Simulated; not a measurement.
Input

```yaml
crystal:
  lattice:
    - [0.0, 2.4440290692, 2.4440290692]
    - [2.4440290692, 0.0, 2.4440290692]
    - [2.4440290692, 2.4440290692, 0.0]
  atoms:
    - { symbol: Lu, position: [0.0, 0.0, 0.0] }
hamiltonian:
  xc: r2scan
  pseudopotentials:
    kind: paw_fr
    paw:
      Lu: "pseudopotentials/Lu.paw"
basis:
  ecutwfc: 500
  fft_grid_basis: typed
kpoints:
  mp_grid: { grid: [11, 11, 11], shift: [0, 0, 0] }
magnetization:
  noncollinear: true
  spin_orbit: true
scf:
  occupations: { method: fermi_dirac, width: 0.1 }
```

Output

```
Engine: dft, x86_64-unknown-linux-gnu
Pseudopotentials: kind: paw_fr
Pseudopotential: Lu, paw_fr, valence charge 25, recommended cutoff 500 eV (meta_gga) 
Functional definition: r2SCAN
  parameter k0 = 0.174
  parameter k1 = 0.065
  parameter a1 = 4.9479
  exchange = r2scan_x(k0 = k0, k1 = k1, a1 = a1)
  correlation = r2scan_c
non-collinear run that drives no moment, with spin-orbit: no starting moment large enough to seed its density (crystal.atoms[].spin), no starting occupations that ask for one, no magnetisation constraint and no magnetic field, so the semilocal B_xc is pinned to zero
Crystal: 1 atoms, lattice volume = 29.198 Å³
Basis set: ecut = 500 eV, 725 PW (Γ), exchange–correlation on 108×108×108 points (64 copies of the dense FFT grid, shifted against one another)
Bands: 34, of which v1, the nominal top of the filled ones, is band 25 counted from 1 (24 counted from 0)
Symmetry: 48 space group operations + 48 with time reversal
Magnetic group: BNS 225.117 (UNI 1619), of the structure as read, at distance tolerance 3.1e-5 Å
k-points: 56 of 1331
Projection manifold: j_resolved (fully-relativistic pseudo-atomic orbitals)
Non-local potential: Lu, projectors of the file, l = 0: 3, l = 1: 4, l = 2: 4, l = 3: 6
PAW form: soft (Blöchl's): semilocal exchange-correlation on the pseudo side does not see the compensation charge
PAW frozen core: Lu, regenerated for the run's functional (the file was generated under x = pbe(κ = 0.804, μ = 0.2195149727645171), c = pbe(β = 0.06672455060314922))
PAW one-centre angular grid: Lu, 974 points (default); XC on 224 Gauss nodes
Initial density: superposition of atomic densities (chi_scale 0.1, normalization cell)
Initial wavefunctions: pseudopotential atomic-orbital guess
Functional: x = r2scan, c = r2scan; τ floored in thin density (d = 2e-4 eV/Å³)
iter 1 solved again at ethr=3.60e-4 eV; its pass at ethr=3.10e-3 eV (dr2=8.99e-2 eV) is discarded
SCF iter   1: F=—  HF=-14718.800812 eV  |F-HF|=—  |Δ(HF+E_count)|=         —  Δρ=1.71e-2  dr2=9.04e-2  dr2_τ=1.24e-3  dr2_m=0.00e0 (ungated)  ethr=3.60e-4  |M|=0.00e0 ∫|m|=0.00e0 μB  |m|>n=0.0e0 m-floor=0.0e0 τ_xc=0.0e0  β_m=0.30  ⟨swp⟩=1.7  Hψ=6574  notcnv=0
spin=Noncollinear: Kerker preconditioning applied to the charge; magnetization (m_x, m_y, m_z) channels mix plain (no charge-response kernel on spin).
SCF iter   2: F=—  HF=-14718.841708 eV  |F-HF|=—  |Δ(HF+E_count)|=   4.09e-2  Δρ=1.52e-2  dr2=8.06e-2  dr2_τ=5.98e-4  dr2_m=0.00e0 (ungated)  ethr=3.60e-4  |M|=0.00e0 ∫|m|=0.00e0 μB  |m|>n=0.0e0 m-floor=0.0e0 τ_xc=0.0e0  β_m=0.44  ⟨swp⟩=2.1  Hψ=1717  notcnv=0
SCF iter   3: F=—  HF=-14718.846898 eV  |F-HF|=—  |Δ(HF+E_count)|=   5.19e-3  Δρ=9.91e-3  dr2=3.71e-2  dr2_τ=1.74e-4  dr2_m=0.00e0 (ungated)  ethr=3.22e-4  |M|=0.00e0 ∫|m|=0.00e0 μB  |m|>n=0.0e0 m-floor=0.0e0 τ_xc=0.0e0  β_m=0.49  ⟨swp⟩=2.0  Hψ=1324  notcnv=0  defer=90
SCF iter   4: F=—  HF=-14718.846808 eV  |F-HF|=—  |Δ(HF+E_count)|=   8.97e-5  Δρ=3.12e-3  dr2=3.30e-3  dr2_τ=4.10e-5  dr2_m=0.00e0 (ungated)  ethr=1.48e-4  |M|=0.00e0 ∫|m|=0.00e0 μB  |m|>n=0.0e0 m-floor=0.0e0 τ_xc=0.0e0  β_m=0.84  ⟨swp⟩=2.0  Hψ=1771  notcnv=0  defer=102
SCF iter   5: F=—  HF=-14718.847585 eV  |F-HF|=—  |Δ(HF+E_count)|=   7.77e-4  Δρ=1.31e-3  dr2=5.51e-4  dr2_τ=1.23e-5  dr2_m=0.00e0 (ungated)  ethr=1.32e-5  |M|=0.00e0 ∫|m|=0.00e0 μB  |m|>n=0.0e0 m-floor=0.0e0 τ_xc=0.0e0  β_m=0.84  ⟨swp⟩=2.0  Hψ=1643  notcnv=0  defer=102
SCF iter   6: F=—  HF=-14718.847783 eV  |F-HF|=—  |Δ(HF+E_count)|=   1.98e-4  Δρ=1.81e-4  dr2=9.26e-6  dr2_τ=3.64e-8  dr2_m=0.00e0 (ungated)  ethr=2.21e-6  |M|=0.00e0 ∫|m|=0.00e0 μB  |m|>n=0.0e0 m-floor=0.0e0 τ_xc=0.0e0  β_m=0.92  ⟨swp⟩=2.0  Hψ=1624  notcnv=0  defer=102
SCF iter   7: F=—  HF=-14718.847789 eV  |F-HF|=—  |Δ(HF+E_count)|=   5.67e-6  Δρ=6.75e-5  dr2=7.67e-7  dr2_τ=8.05e-8  dr2_m=0.00e0 (ungated)  ethr=3.70e-8  |M|=0.00e0 ∫|m|=0.00e0 μB  |m|>n=0.0e0 m-floor=0.0e0 τ_xc=0.0e0  β_m=0.96  ⟨swp⟩=2.2  Hψ=1742  notcnv=0  defer=102
SCF iter   8: F=—  HF=-14718.847789 eV  |F-HF|=—  |Δ(HF+E_count)|=   9.10e-8  Δρ=1.56e-5  dr2=1.04e-7  dr2_τ=3.00e-9  dr2_m=0.00e0 (ungated)  ethr=3.07e-9  |M|=0.00e0 ∫|m|=0.00e0 μB  |m|>n=0.0e0 m-floor=0.0e0 τ_xc=0.0e0  β_m=0.98  ⟨swp⟩=2.0  Hψ=1457  notcnv=0  defer=102
SCF iter   9: F=-14718.847789 eV  HF=-14718.847789 eV  |F-HF|=1.30e-9  |Δ(HF+E_count)|=   5.62e-9  Δρ=4.19e-6  dr2=4.59e-9  dr2_τ=1.89e-10  dr2_m=0.00e0 (ungated)  ethr=4.00e-10  |M|=0.00e0 ∫|m|=0.00e0 μB  |m|>n=0.0e0 m-floor=0.0e0 τ_xc=0.0e0  ⟨swp⟩=3.0  Hψ=2507  notcnv=0
SCF 1 converged in 9 iterations: F = -14718.847789 eV  dr2 = 4.59e-9
SCF converged after 9 iterations
Magnetization: |M| = 0.0000 μB,  M = (+0.0000, +0.0000, +0.0000) μB
Absolute magnetization: 0.0000 μB (∫|m|)
  site 0: m = (+0.0000, +0.0000, +0.0000) μB, |m| = 0.0000 μB  (R = 1.43 Å)
Free energy (F): -14718.847789 eV
Harris-Foulkes:  -14718.847789 eV  (|F-HF|=1.30e-9)
Internal energy: -14718.797479 eV  (E = F + TS)
E sigma→0 (E₀):  -14718.822634 eV
Entropy (-TS):   -0.050311 eV (-50.311 meV/atom)
Fermi energy:    13.631722 eV
--- Per-component energies (eV) ---
  E_band       = -17.556050
  E_kinetic    = 419.003421
  E_local      = -6736.159050  (includes V_loc(G=0)·N_el)
  E_nonlocal   = 569.223660
  E_hartree    = 2821.711510
  E_xc         = -213.615739
  E_vxc        = -291.038552  (∫ρ·V_xc dr)
  E_paw        = -7358.863798  (= ΣΔE_a)
  E_vpaw       = 362.022170  (= ΣTr[D̂ρ^β])
  E_aug_tail   = 0.000010  (compensation charges beyond the density's cutoff)
  E_vtau       = 15.964289  (kinetic-family band-sum trace: ∫τ·v_τ [+ j·A + Jᵃ·Aᵃ] dr)
  E_ewald      = -4220.770458
  E_core_change = 0.672966  (= ΣΔE_core)
  E_smearing   = -0.050311  (= −TS)
  E_closure    = 0.000000  (closes the sum)
  Σ components = -14718.847789   (vs F -14718.847789, Δ=0.00e0)
```

Launched by

```sh
dft run input.yaml --threads 1 --pin off --max-ram 3584MiB --backend cpu --events-out ev --progress --plain --runs-dir out
```

On 1 thread of Intel(R) Xeon(R) Platinum 8259CL CPU @ 2.50GHz (Skylake/Cascade Lake) (shared host) this took about 34 s of wall time and 34 s of CPU time.
